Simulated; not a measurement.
Notes on ReCl4

```
Re Cl
1.0
     0.00000    5.87778    3.61631
     0.00000   -5.87778    3.61631
     6.07151    0.00000   -3.61631
Re Cl
2 8
Direct
  0.00000 0.00000 0.00000
  0.75000 0.25000 0.50000
  0.27870 0.00550 0.31820
  0.68730 0.96050 0.68180
  0.71050 0.93730 0.18180
  0.75550 0.52870 0.81820
  0.77010 0.49190 0.32600
  0.16590 0.44410 0.67400
  0.19410 0.41590 0.17400
  0.24190 0.02010 0.82600
```

Single point with PBE, no spin polarisation. Cutoff 420 eV, PAW datasets, 6×6×6 Γ-centred k mesh, fermi-dirac filling (width 0.063 eV).

**Question.** What does the stress say?

**Answer.** The pressure is -6.5 GPa (compression positive), so with the atoms held at these fractions the cell would first shrink; the forces are large, so a full relaxation may end otherwise. The principal stresses -7.0, -6.7, -5.8 GPa differ, so its shape would change too.

**Question.** Is there a gap?

**Answer.** It is a metal, with about 15 states/eV a cell as the mean within 0.25 eV of the Fermi level, mostly Re d (68 %) and Cl p (30 %).

**Question.** Which atom feels the largest force, and which way?

**Answer.** The largest is on Cl8 (and as large on other atoms): 1.17 eV/Å, components (-0.45, -0.60, -0.90). It makes 7° with the line to a nearest neighbour, Re2 at 2.30 Å, pointing towards it.

**Question.** Which element gives electrons and which takes them?

**Answer.** Bader charges in e: Re +1.55, Cl -0.44 to -0.33. In the mean Re gives up most and Cl takes most.

Origin: a known structure type with other elements, at an estimated volume, so it need not be a known compound. Caveats: many states at the Fermi level without spin polarisation, so a magnetic state may lie lower; the Fermi level lies in a narrow band between gaps, which spin or distortion may split; correlation that this level lacks may open a gap in such a compound.

The run behind this (10 atoms in its input) needed 3.5 min of wall time on one thread (processor not recorded). The program was a development build.
